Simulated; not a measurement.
# Charge transition levels of Ni started on a Sn site in rutile SnO2

Supercell of 72 atoms (a = 9.538 Å, b = 9.538 Å, c = 9.636 Å, α = 90.00°, β = 90.00°, γ = 90.00°), the single k point (¼, ¼, ¼) without its symmetry partners, the program with PAW and plane waves, without spin–orbit coupling. Each charge state was relaxed with PBEsol; other functionals are single points on PBEsol atoms; where several starts ran, each row takes the lowest. The valence top and gap of the host come from its small cell on a dense mesh, with the band extrema sought between the mesh points, lined up by the mean potential. Energies hold the monopole and alignment terms (assumed dielectric constant 12) and put the Fermi level at the host's valence top.

PBEsol (host gap 0.92 eV):

| charge | energy less that of q = +1 (eV) | moment (μB) | nearest atoms to the placed atom or the middle of the vacant sites (Å) |
| --- | --- | --- | --- |
| +1* | 0.000 | 1.0 | O 1.91, O 1.91, O 1.91, O 1.91, O 1.93, O 1.93 |
| 0 | -0.265 | 0 (no spin) | O 1.93, O 1.93, O 1.93, O 1.93, O 1.93, O 1.93 |
| −1* | 0.840 | 1.0 | O 1.94, O 1.94, O 1.96, O 1.96, O 2.06, O 2.06 |

Question: Where do the PBEsol transition levels lie? A level (q/q′) is [E(q′) − E(q)]/(q − q′).

Answer: Among the charges computed, from the valence top: (+1/0) at -0.27 eV (with a starred state), below the gap; (0/−1) at 1.10 eV (with a starred state), above the gap.

HSE06 (host gap 2.75 eV):

```csv
charge,energy less that of q = 0 (eV),moment (μB),nearest atoms to the placed atom or the middle of the vacant sites (Å)
0,0.000,0 (no spin),"O 1.93, O 1.93, O 1.93, O 1.93, O 1.93, O 1.93"
−1,1.283,1.0,"O 1.94, O 1.94, O 1.96, O 1.96, O 2.06, O 2.06"
```

Question: Where do the HSE06 transition levels lie? A level (q/q′) is [E(q′) − E(q)]/(q − q′).

Answer: Among the charges computed, from the valence top: (0/−1) at 1.28 eV.

Question: By HSE06 the formation energies against the elements at the valence top are 4.61 eV (q = 0), 5.89 eV (q = −1). Which of these states is stable with the Fermi level 1.38 eV above the valence top?

Answer: E(q) + q·E_F gives 4.61 eV (q = 0), 4.51 eV (q = −1), so q = −1 (charges beyond the list could lie lower).

* the charge sits partly or wholly in a band of the host, so this cell can't place a level with this state, and a match or miss with it says little.

A level within a few tenths of an eV of an edge may be shallow, or near the edge only because that functional's gap is too small. A cell of this size at one k point can't place a shallow carrier.

Semilocal functionals tend to spread a hole or an electron that a hybrid traps, and a hybrid on PBEsol atoms lacks the distortion that traps it.

By PBEsol the host's top filled band at this k point lies 0.17 eV below the valence top and its lowest empty band 1.13 eV above the conduction edge. A charge in those bands shifts the levels by as much, and the point-charge term doesn't apply to it.

A level outside the gap means that one of its two charge states isn't stable for a Fermi level in the gap, in this cell.

In HSE06, substitutional Ni has an acceptor level near the middle of the gap, at 1.28 eV, so of the two charge states computed the negative one is favoured over the upper part of the gap. Ni replacing Sn is formally Ni(IV), d⁶, and isovalent with the host cation. The level is deep probably because the added electron enters an antibonding Ni 3d–O 2p orbital of e_g type rather than the Sn 5s-derived conduction band.

The moment of 1.0 μB fits low-spin d⁷ Ni(III). Two of the listed Ni–O distances grow from 1.93 to 2.06 Å while the other four change little, which suggests a Jahn–Teller elongation from a single e_g electron. The neutral state's zero moment was imposed, so the low-spin d⁶ assignment rests on ligand-field reasoning, not on the calculation.

Ni(II), the usual oxidation state of nickel in oxides, would correspond to the doubly negative defect, so the single acceptor level doesn't settle the oxidation state of Ni in n-type SnO2.

Wall-clock times: PBEsol single point (6 runs), 1.5 to 33 s each on 2 to 8 threads, plus one NVIDIA GB300 GPU for 2 of the runs; PBEsol relaxation (3 runs, 72 atoms), 7 to 22 s each on one NVIDIA GB300 GPU, with 8 threads; HSE06 single point (8 runs), 3.9 s to 14 min each on 2 to 8 threads, plus one NVIDIA GB300 GPU for 4 of the runs. They ran on 2 to 8 threads of Arm Neoverse V2 (where recorded), plus one NVIDIA GB300 GPU for 9 of the runs. The times give a sense of scale, and aren't a controlled comparison. Some machines were shared, so the times are rough. The program was a development build.
